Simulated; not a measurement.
**Ge: further runs on a relaxed guess**

Aim: for this structure of Ge, see whether it has a gap, which orbitals make up the states near it and how charge is shared.

Program: an electronic-structure code. Level of theory: DFT PBE, scalar-relativistic, plane waves, PAW. These are calculated values, not measurements.

## Step 1: Starting point

It takes space group Im-3m (No. 229, cubic). Conventional cell: a = 5.239 Å, b = 5.239 Å, c = 5.239 Å, α = 90.00°, β = 90.00°, γ = 90.00°. Ge (site symmetry 4/mmm) has 4 Ge at 2.62 Å as nearest neighbours.

Coordinates:

```cif
data_structure
_symmetry_space_group_name_H-M 'Im-3m'
_symmetry_Int_Tables_number 229
_cell_length_a 5.2387
_cell_length_b 5.2387
_cell_length_c 5.2387
_cell_angle_alpha 90.000
_cell_angle_beta 90.000
_cell_angle_gamma 90.000
_cell_volume 143.77
loop_
_atom_site_label
_atom_site_type_symbol
_atom_site_symmetry_multiplicity
_atom_site_Wyckoff_symbol
_atom_site_fract_x
_atom_site_fract_y
_atom_site_fract_z
_atom_site_occupancy
Ge1 Ge 6 b 0.00000 0.50000 0.00000 1
```

The cell was relaxed beforehand at this level, from an invented guess; it needn't be the stable form of this composition. At a tolerance of 0.05 Å it has space group Im-3m (No. 229); it has 23.96 Å³/atom, an uncorrected energy of +0.56 eV/atom over the standard state.

## Step 2: Electronic structure at the relaxed geometry

Input file input.yaml:

```yaml
crystal:
  lattice:
    - [-2.6193658569, 2.6193658569, 2.6193658569]
    - [2.6193658569, -2.6193658569, 2.6193658569]
    - [2.6193658569, 2.6193658569, -2.6193658569]
  atoms:
    - { symbol: Ge, position: [0.5, 0.0, 0.5] }
    - { symbol: Ge, position: [0.5, 0.5, 0.0] }
    - { symbol: Ge, position: [0.0, 0.5, 0.5] }
basis:
  ecutwfc: 420
kpoints:
  mp_grid: { grid: [12, 12, 12] }
  band_path:
    path:
      - [[0.0, 0.0, 0.0], [0.5, -0.5, 0.5], [0.0, 0.0, 0.5], [0.0, 0.0, 0.0], [0.25, 0.25, 0.25], [0.5, -0.5, 0.5]]
      - [[0.25, 0.25, 0.25], [0.0, 0.0, 0.5]]
    npoints: 14
hamiltonian:
  xc: pbe
scf:
  occupations: { method: gaussian, width: 0.1 }
  n_extra_bands: 7
output:
  forces: true
  stress: true
  eigenvalues: true
  populations: true
  dos: { projected: true, de: 0.02, nscf_kmesh: { grid: [15, 15, 15] } }
  bader: true
  write_density: true
  write_potential: true
  elf: true
  volumetric_format: npy
```

The run is started by

```console
dft run input.yaml --threads 1 --pin off --max-ram 2048MiB --backend cpu --events-out ev --progress --plain --runs-dir out
```

The program printed:

```text
Warning: RAYON_NUM_THREADS=1 ignored (pool sized by the plan → 1); use --threads N
scf.n_extra_bands = 7 over 21 filled bands (N_el = 42.0): the run solves 28 bands
Engine: dft, aarch64-unknown-linux-gnu
Pseudopotentials: kind: paw
Pseudopotential: Ge, paw, valence charge 14, recommended cutoff 420 eV (normal), Ge.paw
Functional definition: PBE
  parameter kappa = 0.804
  parameter beta = 0.06672455060314922
  exchange = pbe_x(kappa = kappa, mu = beta*pi^2/3)
  correlation = pbe_c(beta = beta)
Crystal: 3 atoms, lattice volume = 71.887 Å³
Basis set: ecut = 420 eV, 1433 PW (Γ), exchange–correlation on 64×64×64 points (8 copies of the dense FFT grid, shifted against one another)
Bands: 28, of which v1, the nominal top of the filled ones, is band 21 counted from 1 (20 counted from 0)
Symmetry: 48 space group operations
Space group: Im-3m (ITA 229), of the structure as read, at distance tolerance 4.2e-5 Å
k-points: 72 of 1728
Non-local potential: Ge, projectors of the file, l = 0: 2, l = 1: 2, l = 2: 3, l = 3: 1
PAW form: soft (Blöchl's): semilocal exchange-correlation on the pseudo side does not see the compensation charge
PAW one-centre angular grid: Ge, 590 points (default); XC on 64 Gauss nodes
Initial density: superposition of atomic densities (neutral atoms: chi_scale 0, normalization atom), corrected by the library's trained network
Initial wavefunctions: pseudopotential atomic-orbital guess
Functional: x = pbe(κ = 0.804, μ = 0.2195149727645171), c = pbe(β = 0.06672455060314922)
SCF iter   1: F=—  HF=-12883.279315 eV  |F-HF|=—  |Δ(HF+E_count)|=         —  Δρ=2.79e-3  dr2=6.61e-3  ethr=1.77e-3  ⟨swp⟩=5.6  Hψ=8315  notcnv=0
preconditioner: auto → Kerker (q_TF=auto, 2.495 Å⁻¹)  [metal: Δε(μ)=0.046 eV  Ē_g=23.468 eV  σ=0.100 eV  W_gap=0.25  n_scr=18 (ndim 8)  ℏωp=28.4 eV  f_vac=0.008  D(μ)=1.41/eV (n_scr^D=12)]
SCF iter   2: F=—  HF=-12883.277939 eV  |F-HF|=—  |Δ(HF+E_count)|=   1.38e-3  Δρ=1.83e-3  dr2=3.33e-3  ethr=1.57e-5  ⟨swp⟩=2.2  Hψ=3766  notcnv=0
SCF iter   3: F=—  HF=-12883.277962 eV  |F-HF|=—  |Δ(HF+E_count)|=   2.33e-5  Δρ=1.10e-3  dr2=7.05e-4  ethr=7.93e-6  ⟨swp⟩=2.0  Hψ=3367  notcnv=0
SCF iter   4: F=—  HF=-12883.277179 eV  |F-HF|=—  |Δ(HF+E_count)|=   7.83e-4  Δρ=4.49e-4  dr2=1.26e-4  ethr=1.68e-6  ⟨swp⟩=2.0  Hψ=3374  notcnv=0
SCF iter   5: F=—  HF=-12883.277100 eV  |F-HF|=—  |Δ(HF+E_count)|=   7.88e-5  Δρ=1.51e-4  dr2=1.74e-5  ethr=3.00e-7  ⟨swp⟩=2.0  Hψ=3390  notcnv=0
SCF iter   6: F=—  HF=-12883.277109 eV  |F-HF|=—  |Δ(HF+E_count)|=   8.71e-6  Δρ=9.25e-5  dr2=3.55e-6  ethr=4.15e-8  ⟨swp⟩=2.8  Hψ=3410  notcnv=0
SCF iter   7: F=—  HF=-12883.277107 eV  |F-HF|=—  |Δ(HF+E_count)|=   1.82e-6  Δρ=3.71e-5  dr2=5.35e-7  ethr=8.44e-9  ⟨swp⟩=2.0  Hψ=3257  notcnv=0
SCF iter   8: F=-12883.277107 eV  HF=-12883.277107 eV  |F-HF|=1.38e-9  |Δ(HF+E_count)|=   4.88e-7  Δρ=1.79e-6  dr2=2.11e-9  ethr=2.38e-10  ⟨swp⟩=9.7  Hψ=13715  notcnv=0
SCF 1 converged in 8 iterations: F = -12883.277107 eV  dr2 = 2.11e-9
NSCF: frozen V_eff on 86 k-points
NSCF: frozen V_eff on 120 k-points
SCF converged after 8 iterations
Free energy (F): -12883.277107 eV
Harris-Foulkes:  -12883.277107 eV  (|F-HF|=1.38e-9)
Internal energy: -12883.270094 eV  (E = F + TS)
E sigma→0 (E₀):  -12883.273601 eV
Entropy (-TS):   -0.007013 eV (-2.338 meV/atom)
Fermi energy:    7.886830 eV
--- Per-component energies (eV) ---
  E_band       = -475.007265
  E_kinetic    = 328.749126
  E_local      = -7354.092887  (includes V_loc(G=0)·N_el)
  E_nonlocal   = 1246.370381
  E_hartree    = 3207.854219
  E_xc         = -224.964818
  E_vxc        = -191.076854  (∫ρ·V_xc dr)
  E_paw        = -6049.732280  (= ΣΔE_a)
  E_vpaw       = -920.667076  (= ΣTr[D̂ρ^β])
  E_aug_tail   = 0.000928  (compensation charges beyond the density's cutoff)
  E_ewald      = -4037.454763
  E_smearing   = -0.007013  (= −TS)
  E_closure    = 0.000000  (closes the sum)
  Σ components = -12883.277107   (vs F -12883.277107, Δ=0.00e0)
--- Forces (eV/Å), atoms counted from 1 ---
  atom   1  Ge     0.00000000    -0.00000000     0.00000000
  atom   2  Ge     0.00000000    -0.00000000    -0.00000000
  atom   3  Ge     0.00000000    -0.00000000    -0.00000000
  max |Σ_I F_I| component: 4.90e-29 eV/Å
--- Stress (GPa, compression-positive) ---
       -0.012209       0.000000       0.000000
       -0.000000      -0.012209      -0.000000
        0.000000       0.000000      -0.012209
  P = ⅓ Tr σ = -0.0122 GPa (-0.122 kbar)
--- Band table (eV; the first three rows and the last of 72) ---
  k-point 0: bands = ["-17.0531", "-17.0531", "-16.9949", "-16.9654", "-16.9654", "-16.9654", "-16.8878", "-16.8878", "-16.8878", "-16.8248", "-16.8248", "-16.8045", "-16.8045", "-16.8045", "-16.6678", "-4.2988", "3.3083", "3.3083", "5.1491", "5.1491", "5.1491", "8.7590", "8.7590", "8.7590", "12.0821", "12.0821", "12.0821", "12.8064"]
  k-point 1: bands = ["-17.0513", "-17.0479", "-16.9932", "-16.9639", "-16.9637", "-16.9627", "-16.8883", "-16.8883", "-16.8882", "-16.8278", "-16.8257", "-16.8067", "-16.8056", "-16.8055", "-16.6729", "-4.2333", "2.8035", "3.1087", "5.0897", "5.4258", "5.6420", "8.4197", "8.6118", "8.8782", "12.2839", "12.3627", "12.4105", "13.1753"]
  k-point 2: bands = ["-17.0465", "-17.0326", "-16.9876", "-16.9597", "-16.9589", "-16.9549", "-16.8899", "-16.8898", "-16.8896", "-16.8368", "-16.8288", "-16.8128", "-16.8087", "-16.8081", "-16.6874", "-4.0381", "1.8765", "2.7191", "4.9370", "6.0398", "6.5323", "7.7769", "8.2845", "9.2294", "12.8629", "12.9563", "13.0878", "14.2643"]
  k-point 71: bands = ["-17.0687", "-17.0097", "-17.0097", "-16.9520", "-16.9520", "-16.9520", "-16.8982", "-16.8982", "-16.8982", "-16.8752", "-16.8034", "-16.8034", "-16.8034", "-16.7327", "-16.7327", "-1.2844", "-1.2844", "3.0457", "3.0457", "3.0457", "3.8630", "10.6433", "10.6433", "10.6433", "14.5199", "16.1735", "16.1735", "16.1735"]
--- Löwdin populations: 3 sites ---
  site symbol       q [e]
     0     Ge     13.9708
     1     Ge     13.9708
     2     Ge     13.9708
  spilling = 0.002088 (of n_electrons = 42.000000)
--- Bader charges: 3 sites ---
  site symbol  charge [e]  shift [e]
     0     Ge      0.0000     0.0000
     1     Ge      0.0000     0.0000
     2     Ge      0.0000     0.0000
  estimated error of the sums over rays = 1.1e-4 e
```

Wall time 46 s (1 thread of Arm Neoverse V2, shared host); peak memory 0.47 GiB.

Per atom:

| atom | Löwdin electrons | Bader charge (e) | Bader volume (Å³) |
| --- | --- | --- | --- |
| Ge1 | 13.97 | +0.00 | 24.0 |
| Ge2 | 13.97 | +0.00 | 24.0 |
| Ge3 | 13.97 | +0.00 | 24.0 |

bands.tsv at the labelled points (eV, zero at the Fermi level; the bands nearest the Fermi level):

| point | band 18 | band 19 | band 20 | band 21 | band 22 | band 23 | band 24 | band 25 |
| --- | --- | --- | --- | --- | --- | --- | --- | --- |
| Γ | -4.58 | -2.74 | -2.74 | -2.74 | 0.87 | 0.87 | 0.87 | 4.20 |
| H | -4.84 | -4.84 | -4.84 | -4.02 | 2.76 | 2.76 | 2.76 | 6.63 |
| N | -6.07 | -3.47 | -1.61 | -0.47 | 0.68 | 2.08 | 2.67 | 3.52 |
| Γ | -4.58 | -2.74 | -2.74 | -2.74 | 0.87 | 0.87 | 0.87 | 4.20 |
| P | -9.04 | -3.40 | 1.42 | 1.42 | 1.42 | 2.67 | 2.67 | 3.52 |
| H | -4.84 | -4.84 | -4.84 | -4.02 | 2.76 | 2.76 | 2.76 | 6.63 |
| P | -9.04 | -3.40 | 1.42 | 1.42 | 1.42 | 2.67 | 2.67 | 3.52 |
| N | -6.07 | -3.47 | -1.61 | -0.47 | 0.68 | 2.08 | 2.67 | 3.52 |

Counts of states by energy window (eV from the Fermi level), total and by projection:

```
from  to  total  Ge 4s  Ge 4p
  -8  -7   0.65   0.40   0.25
  -7  -6   1.04   0.64   0.40
  -6  -5   0.76   0.49   0.26
  -5  -4   0.36   0.05   0.31
  -4  -3   1.15   0.08   1.06
  -3  -2   1.58   0.20   1.37
  -2  -1   1.63   0.29   1.32
  -1   0   1.29   0.17   1.10
   0   1   2.04   0.17   1.79
   1   2   2.03   0.21   1.74
   2   3   1.68   0.16   1.45
   3   4   1.20   0.11   1.00
```

The solved bands begin to run out at 4.9 eV, so nothing above is shown.

A further 34 or so states lie below the table's range.

Axes a, b and c in the maps are those of the conventional cell.

Density in the ac plane at y = 0.000 (fractional), which holds Ge.

Ten even steps from '0' (0.02 e/Å³) to '9' (45.14 e/Å³):
```
000000000013531000000000
000000000000100000000000
000000000000000000000000
000000000000000000000000
000000000000000000000000
000000000000000000000000
000000000000000000000000
100000000000100000000000
531000000013531000000013
961000000016961000000016
531000000013531000000013
100000000000100000000000
000000000000000000000000
000000000000000000000000
000000000000000000000000
000000000000000000000000
000000000000000000000000
000000000000100000000000
000000000013531000000000
000000000026962000000000
```
Columns run along a and rows up along c, over one cell in 24 and 20 even steps from the bottom left corner. Atoms in the plane (fractional): Ge at (0.50, 0.50), Ge at (0.00, 0.50), Ge at (0.50, 0.00).

ELF in the same plane.

Ten even steps from ' ' (0.03) to '@' (0.56):
```
........--++######++::      ::++######++--......
........::==**####**++------++**####**==::......
::::::..::::==**##################**==--::::::::
++++==--::::--++##%%%%%%%%%%%%%%**++--::::--==++
####**++==----==**%%@@@@@@@@@@%%**==----==++**##
########**++==++##%%%%%%%%%%%%%%##++==++**######
****############%%##############%%##########****
::--++####%%%%%%####++------++##%%%%%%%%##**++--
    ::++##@@@@@@##++::..    ::++##@@@@@@##++::  
::  ..++##@@@@@@##++..  ::  ..++##@@@@@@##++..  
    ::++##@@@@@@##++::    ..::++##@@@@@@##++::  
::--++**##%%%%%%%%##++------++####%%%%%%####++--
******##########%%##############%%############**
########**++==++##%%%%%%%%%%%%%%##++==++**######
####**++==----==**%%@@@@@@@@@@%%**==----==++**##
++++==--::::--++**%%%%%%%%%%%%%%##++--::::--==++
::::::::::--==**##################**==::::..::::
........::==**####**++------++**####**==::......
........--++######++::      ::++######++--......
  ....::--++####**==..  ::  ..==**####++--::....
```
Columns run along a and rows up along c, over one cell in 24 and 20 even steps from the bottom left corner. Atoms in the plane (fractional): Ge at (0.50, 0.50), Ge at (0.00, 0.50), Ge at (0.50, 0.00).

Both are smooth PAW fields of the valence electrons: close to the nuclei they are not physical.

Maxima of ELF outside the ion cores: 0.56 on the Ge–Ge line, 1.2 Å from Ge; 0.47 beside Ge, off the lines to its neighbours, 1.2 Å from Ge.

## Step 3: Changing settings: symmetry.detect false, xc rpbe, ecutwfc left to its default

Input file input.yaml:

```yaml
crystal:
  lattice:
    - [-2.6193658569, 2.6193658569, 2.6193658569]
    - [2.6193658569, -2.6193658569, 2.6193658569]
    - [2.6193658569, 2.6193658569, -2.6193658569]
  atoms:
    - { symbol: Ge, position: [0.5, 0.0, 0.5] }
    - { symbol: Ge, position: [0.5, 0.5, 0.0] }
    - { symbol: Ge, position: [0.0, 0.5, 0.5] }
  symmetry: { detect: false }
kpoints:
  mp_grid: { grid: [12, 12, 12] }
hamiltonian:
  xc: rpbe
scf:
  occupations: { method: gaussian, width: 0.1 }
output:
  forces: true
  eigenvalues: true
  stress: true
```

The run is started by

```console
dft run input.yaml --threads 1 --pin off --max-ram 2048MiB --backend cpu --events-out ev --progress --plain --runs-dir out
```

The program printed, shortened:

```text
Warning: RAYON_NUM_THREADS=1 ignored (pool sized by the plan → 1); use --threads N
[...]
Pseudopotentials: kind: paw
Pseudopotential: Ge, paw, valence charge 14, recommended cutoff 420 eV (normal), Ge.paw
Functional definition: RPBE
[...]
Crystal: 3 atoms, lattice volume = 71.887 Å³
Basis set: ecut = 420 eV, 1433 PW (Γ), exchange–correlation on 64×64×64 points (8 copies of the dense FFT grid, shifted against one another)
Bands: 26, of which v1, the nominal top of the filled ones, is band 21 counted from 1 (20 counted from 0)
Symmetry: 1 space group operations
k-points: 868 of 1728 (time reversal used)
[...]
SCF iter   1: F=—  HF=-12900.439119 eV  |F-HF|=—  |Δ(HF+E_count)|=         —  Δρ=4.08e-3  dr2=8.50e-3  ethr=1.77e-3  ⟨swp⟩=5.6  Hψ=91786  notcnv=0
[...]
SCF iter   7: F=-12900.436982 eV  HF=-12900.436982 eV  |F-HF|=7.82e-8  |Δ(HF+E_count)|=   8.06e-7  Δρ=9.23e-6  dr2=6.78e-8  ethr=2.38e-10  ⟨swp⟩=4.8  Hψ=92289  notcnv=0
[...]
SCF converged after 7 iterations
Free energy (F): -12900.436982 eV
[...]
E sigma→0 (E₀):  -12900.433460 eV
Entropy (-TS):   -0.007043 eV (-2.348 meV/atom)
Fermi energy:    8.005131 eV
[...]
--- Forces (eV/Å), atoms counted from 1 ---
  atom   1  Ge     0.00000000     0.00000000     0.00000000
  atom   2  Ge    -0.00000000    -0.00000001     0.00000000
  atom   3  Ge    -0.00000000    -0.00000000    -0.00000000
[...]
--- Stress (GPa, compression-positive) ---
        1.376468      -0.000000      -0.000000
       -0.000000       1.376479      -0.000000
        0.000000       0.000000       1.376466
  P = ⅓ Tr σ = 1.3765 GPa (13.765 kbar)
--- Band table (eV; the first three rows and the last of 868) ---
  k-point 0: bands = ["-16.9495", "-16.9494", "-16.8943", "-16.8632", "-16.8632", "-16.8632", "-16.7866", "-16.7866", "-16.7865", "-16.7235", "-16.7234", "-16.7017", "-16.7015", "-16.7015", "-16.5639", "-4.1722", "3.4762", "3.4762", "5.2527", "5.2527", "5.2528", "8.8820", "8.8820", [...]
[...]
```

Run time: 2.4 min. Hardware: 1 thread of Arm Neoverse V2, shared host; peak memory 1.5 GiB.

| run | ending | energy change | pressure (GPa) | gap (eV) | force (eV/Å) | cycles | time |
| --- | --- | --- | --- | --- | --- | --- | --- |
| step 2 | converged | - | 0.0 | 0.00 | 0.00 | 8 | 46 s (other work) |
| variant | converged | not comparable | 1.4 | 0.00 | 0.00 | 7 | 2.4 min |

A change of functional puts the total energy on another scale; the pressure goes from 0.0 to 1.4 GPa. At this fixed cell a higher pressure means that this functional prefers a larger volume than the reference, as the revised PBE forms tend to.

## Step 4: Summary of results

```
                 quantity                 value
                      gap          none (metal)
states at the Fermi level  1.49 per eV per cell
            Bader charges            Ge +0.00 e
```

In words: There is no gap at this level. Of the projected weight within 0.25 eV of the Fermi level, the largest part is Ge 4p (90 %).
